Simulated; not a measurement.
Method: DFT PBE, scalar-relativistic, plane waves, PAW. Settings: cutoff 420 eV, Γ-centred meshes spaced at most about 0.3 Å⁻¹, and about 0.25 Å⁻¹ or finer for metals (2π included), Gaussian smearing. No spin polarisation in the final relaxations.

Temperature and zero-point effects are left out. All come from trial cells, and lower structures may exist.

**Question.** These unrelaxed guesses for Sn₃TePt are each relaxed within their symmetry. Order them by the energy at which they end, lowest first.
A.

Space group Pm-3m (No. 221). a = 5.030 Å, b = 5.030 Å, c = 5.030 Å, α = 90.00°, β = 90.00°, γ = 90.00°
| atom | site | symmetry | x | y | z |
| --- | --- | --- | --- | --- | --- |
| Sn | 3c | 4/mm.m | 0.5000 | 0.5000 | 0.0000 |
| Te | 1a | m-3m | 0.0000 | 0.0000 | 0.0000 |
| Pt | 1b | m-3m | 0.5000 | 0.5000 | 0.5000 |

B.

Space group R-3m:H (No. 166). a = 6.186 Å, b = 6.186 Å, c = 15.004 Å, α = 90.00°, β = 90.00°, γ = 120.00°
```
atom  site  symmetry       x       y       z
  Sn    9e      .2/m  0.1667  0.3333  0.3333
  Te    3b       -3m  0.3333  0.6667  0.1667
  Pt    3a       -3m  0.0000  0.0000  0.0000
```

**Answer.** A (ends in Pm-3m, antiperovskite type, 0 meV/atom), B (ends in R-3m, 272 meV/atom).

These runs have no spin–orbit coupling, which can matter for Pt and Te. Cells relaxed within their symmetry can be saddle points. Some candidate types were left out of the draw beforehand, so a known form may be missing.

Time and hardware: of two of the runs behind this (PBE cell relaxation; inputs of 5 atoms), the shorter needed 48 s of wall time and the longer 3.4 min, on one thread of Intel Xeon Platinum 8488C (Sapphire Rapids). Launch command: `dft run input.yaml --threads 1 --pin off --max-ram 2560MiB --backend cpu --events-out ev --progress --plain --runs-dir out`. The hosts were shared, and the program was a development build.
